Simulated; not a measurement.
Theory: DFT PBE, scalar-relativistic, plane waves, PAW. Settings: cutoff 420 eV, Γ-centred meshes spaced at most about 0.3 Å⁻¹, and about 0.25 Å⁻¹ or finer for metals (2π included), Gaussian smearing. No spin polarisation.

Temperature and zero-point effects are left out.

Two forms of AlB₂Sb₃ were relaxed alike.

1.

Space group P3m1 (No. 156). a = 3.923 Å, b = 3.923 Å, c = 9.900 Å, α = 90.00°, β = 90.00°, γ = 120.00°
| atom | site | symmetry | x | y | z |
| --- | --- | --- | --- | --- | --- |
| Al | 1a | 3m. | 0.0000 | 0.0000 | 0.0042 |
| B | 1c | 3m. | 0.6667 | 0.3333 | 0.3501 |
| B | 1b | 3m. | 0.3333 | 0.6667 | 0.6529 |
| Sb | 1c | 3m. | 0.6667 | 0.3333 | 0.5814 |
| Sb | 1a | 3m. | 0.0000 | 0.0000 | 0.2764 |
| Sb | 1b | 3m. | 0.3333 | 0.6667 | 0.8850 |

2.

Space group Cc (No. 9). a = 6.851 Å, b = 11.923 Å, c = 6.777 Å, α = 90.00°, β = 108.70°, γ = 90.00°
```
atom  site  symmetry       x       y       z
  Al    4a         1  0.5008  0.4172  0.0041
   B    4a         1  0.5022  0.0845  0.9996
   B    4a         1  0.9991  0.2609  0.9998
  Sb    4a         1  0.9081  0.4220  0.1373
  Sb    4a         1  0.8526  0.1070  0.1006
  Sb    4a         1  0.3623  0.2333  0.1336
```

Problem. Which form is favoured at zero pressure, and by what margin per atom?

Solution. Cell 2 is lower, by 55 meV/atom. Cell 1 has Al and B ordered on zinc blende sites, space group P3m1 (No. 156), 22.0 Å³/atom and no gap on its mesh; cell 2 has Al and B ordered on zinc blende sites, space group Cc (No. 9), 21.8 Å³/atom and a gap of 0.51 eV. Counting Sb atoms around Al and B (those within 1.25 times the shortest such distance or 1.15 times the sum of covalent radii), cell 1 and cell 2 both have Al 4, B 4. Even the lower one lies +0.30 eV/atom against the reference forms of the elements (uncorrected), so neither is stable at this level. Both come from invented guesses. The lowest form computed isn't among them: it has Al and B ordered on wurtzite sites, space group Cmc2_1 (No. 36), 21.7 Å³/atom and lies 21 meV/atom below the best shown.

These runs have no spin–orbit coupling, which can matter for Sb. Kohn–Sham gaps at this level usually fall short of measured ones. The missing spin–orbit coupling can work the other way here. Cells relaxed within their symmetry can be saddle points. Some structure types and database cells were kept out of the candidates from the start, so a known form may be missing.

Since both cells keep four-coordinate Al and B on the same parent lattice, the 55 meV/atom between them reflects how the cations are arranged. In cell 1 they segregate into pure Al and pure B layers that must share one in-plane lattice constant, which compresses the in-plane Al–Sb bonds and stretches the B–Sb ones. Cell 2 mixes the cations within each layer, so every Sb has both Al and B neighbours and can shift off its ideal site to accommodate long and short bonds. Relief of this size mismatch is probably the main source of its advantage. The strained, layered order probably also helps to close the gap in cell 1, as the two cations are isovalent and the electron count is the same.

The positive formation energy fits the weak, poorly matched B–Sb bond, which repays little of the cost of breaking up elemental boron's strong network. The lower energy of the wurtzite-based form can't be credited to stacking alone, because its cation order may differ too.
